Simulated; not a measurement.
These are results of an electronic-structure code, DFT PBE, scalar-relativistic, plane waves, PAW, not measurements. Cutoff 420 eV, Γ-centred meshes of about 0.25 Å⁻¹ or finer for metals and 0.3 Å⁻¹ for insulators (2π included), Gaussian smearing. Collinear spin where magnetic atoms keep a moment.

Relaxed structures of LuFeN2, with energies over the first row. Coordination counts N atoms around Fe and Lu (those within 1.25 times the shortest such distance or 1.15 times the sum of covalent radii).

```tsv
#	form	sites	V (Å³/atom)	coordination	ΔE (meV/atom)	moments
1	P4/mmm	Lu 1d; Fe 1a; N 2f	11.1	Lu 8, Fe 4	0	ferromagnetic moments up to 1.8 μB
2	C2/m	Lu 2d; Fe 2a; N 4i	11.5	Lu 6, Fe 4	94	ferromagnetic moments up to 2.4 μB
```

A further structure, relaxed alike (ferromagnetic moments up to 0.9 μB):

```
CELL_PARAMETERS angstrom
1.57995 0.91218 4.75335
-1.57995 0.91218 4.75335
0.00000 -1.82436 4.75335
ATOMIC_POSITIONS crystal
Lu 0.50000 0.50000 0.50000
Fe 0.00000 0.00000 0.00000
N 0.73618 0.73618 0.73618
N 0.26382 0.26382 0.26382
```

Question: Where does it fall in the ranking, and at what energy?

Answer: It falls between rows 1 and 2, 72 meV/atom above row 1, with space group R-3m (No. 166) and 10.3 Å³/atom. Counting N atoms around Fe and Lu, this cell has Lu 6, Fe 6 and row 1 has Lu 8, Fe 4. Around Lu lie 6 N at 2.29 Å and 6 Fe at 3.00 Å; around Fe lie 6 N at 2.08 Å and 6 Lu at 3.00 Å; N is surrounded by 3 Fe at 2.08 Å and 3 Lu at 2.29 Å.

For metals, differences of a few meV/atom aren't resolved. The magnetic state reached may not be the lowest. Cells relaxed within their symmetry can be saddle points. Some candidate types were left out of the draw beforehand, so a known form may be missing.

Wall time of the runs, where recorded: PBE cell relaxation (3 runs, 4 atoms), 6.7 to 29 min each on one thread; PBE phonon run, 7.9 min on 3 threads. They ran on Arm Neoverse N1. Launch command of the longest: `dft run input.yaml --threads 1 --pin off --max-ram 2560MiB --backend cpu --events-out ev --progress --plain --runs-dir out`. The times give a sense of scale, and aren't a controlled comparison. The hosts were shared with other jobs. The program was a development build.
